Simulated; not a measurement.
The system is CrF2.

```
Cr F
1.0
     3.03648    0.00000    0.00000
    -1.51824    2.62967    0.00000
     0.00000    0.00000    4.89848
Cr F
1 2
Direct
  0.00000 0.00000 0.00000
  0.33333 0.66667 0.25200
  0.66667 0.33333 0.74800
```

Measurements of this composition are mostly on another form, of space group No. 14.

Base run:

| Property | Result |
| --- | --- |
| Program | unnamed code |
| Functional | PBEsol |
| Potentials or basis | built-in PAW |
| Cutoff | 420 eV (not typed: the program's choice for these potentials) |
| k mesh | 7 × 7 × 5 |
| Occupations | fermi-dirac, width 0.05 eV |
| Spin | collinear spin, ferromagnetic start |
| Starting moments | [3.0, 0.0, 0.0] μB |

Its results: band gap on the k mesh none (metal or under the smearing width); pressure -3.2 GPa; net moment 4.00 μB per cell; site moments Cr +3.23; F +0.06 μB; largest force 1.307 eV/Å.

Problem. The run is repeated on the same cell with these changes: functional from PBEsol to RPBE. What comes out?

Solution. Band gap on the k mesh none (metal or under the smearing width); pressure 5.3 GPa; net moment 4.00 μB per cell; site moments Cr +3.26; F +0.05 μB; largest force 0.869 eV/Å.

RPBE binds less tightly than PBEsol, so the same cell stands under more pressure.

Caveats: a cell with one magnetic atom can't hold antiferromagnetic order, which such compounds often take; semilocal functionals often make such compounds metallic where correlation or magnetic order opens a gap, which also shifts bond lengths; the PAW data sets come from PBE, with cores solved anew for the run's functional, which leaves a small shift of forces and pressure; forces of over 1 eV/Å show positions far from the minimum, so gaps and moduli don't describe the material at rest (some runs).

Wall times with 3 atoms in the input: RPBE band structure, 3.6 s; PBEsol band structure, 3.7 s. They ran on 2 threads of Arm Neoverse V2. Launch command: `dft run input.yaml --threads 2 --pin off --max-ram 5632MiB --backend cpu --events-out ev --progress --plain --runs-dir out`. The times give a sense of scale, and aren't a controlled comparison. The hosts were shared with other jobs. The program was a development build.
